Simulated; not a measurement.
A crystal relaxed with r2SCAN in a plane-wave code has space group F-43m (No. 216) and a = 5.871 Å.

| atom | site | x | y | z |
| --- | --- | --- | --- | --- |
| K | 4a | 0.0000 | 0.0000 | 0.0000 |
| Xx | 4d | 0.2500 | 0.2500 | 0.7500 |

r2SCAN gives an indirect gap of 5.75 eV, from W to Γ; the least direct gap is 5.96 eV at Γ. With HSE06 the valence top lies at W and the conduction bottom at Γ, 7.04 eV higher; the smallest vertical gap, at Γ, is 7.26 eV. Meshes: r2SCAN 8×8×8, HSE06 6×6×6. r2SCAN's ε∞ is 1.7 in all directions.

**Question.** Which element is Xx?
A. Cl
B. H
C. I
D. F

**Answer.** D. Xx is F: zincblende KF. K has 4 F at 2.54 Å; F has 4 K at 2.54 Å.

Values at 0 K without nuclear motion; spin polarisation is off, and the phase may be a hypothetical one.

The meshes of the hybrids are coarse, so their gaps aren't converged to the digits shown.

Time and hardware: 8 timed runs behind this (inputs of 2 atoms) needed 1.2 to 42 s of wall time each (median 7.3 s), on 2 threads of Arm Neoverse V1. The hosts were shared, so the times are rough. The program was a development build.
